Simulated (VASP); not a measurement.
Crystal: IrC.

```
CELL_PARAMETERS angstrom
0.00000 2.55545 2.55545
2.55545 0.00000 2.55545
2.55545 2.55545 0.00000
ATOMIC_POSITIONS crystal
Ir 0.00000 0.00000 0.00000
C 0.75000 0.75000 0.75000
```

The cell was built by a generator and needn't be a form met in nature.

The cell isn't the ideal one: species swapped into the SiGe type (F-43m, No. 216).

```yaml
Program: VASP 6.6.1
Task: relaxation of cell and atoms
Functional: PBE
Potentials_or_basis: VASP PAW PBE potentials, release 64 (Ir, C)
Cutoff: 600 eV
k_mesh: 6 × 6 × 6
Occupations: gaussian, width 0.1 eV
Spin: no spin polarisation
```

At the start: pressure -40.6 GPa; volume 16.69 Å³/atom.

Q: How do energy, volume and symmetry change on relaxing?

A: Over 5 steps the energy falls by 724.5 meV/atom and the volume is 12.40 Å³/atom (-25.7 %); space group F-43m (No. 216, to 0.05 Å).

The path:
```csv
step,energy change (eV),largest force (eV/Å),pressure (GPa),volume (Å³)
1,0.0000,0.0000,-40.60,33.38
2,3.0035,0.0000,252.45,16.83
3,-1.4275,0.0000,-8.28,25.62
4,-1.4452,0.0000,-3.61,25.15
5,-1.4491,0.0000,0.10,24.81
```

Final structure:
```cif
data_structure
_symmetry_space_group_name_H-M 'P 1'
_symmetry_Int_Tables_number 1
_cell_length_a 3.2736
_cell_length_b 3.2736
_cell_length_c 3.2736
_cell_angle_alpha 60.000
_cell_angle_beta 60.000
_cell_angle_gamma 60.000
_cell_volume 24.81
loop_
_atom_site_label
_atom_site_type_symbol
_atom_site_fract_x
_atom_site_fract_y
_atom_site_fract_z
_atom_site_occupancy
Ir1 Ir 0.00000 0.00000 0.00000 1
C1 C 0.75000 0.75000 0.75000 1
```

Caveat: the volume moved by over 15 % at a fixed basis, so the end points are rough.

The PBE cell relaxation behind this (2 atoms in its input) took 22 s on one MPI rank of Intel Xeon 6975P-C (Granite Rapids). Command: `mpirun -np 1 vasp_std > vasp.out`. The host was shared, so the time is rough.
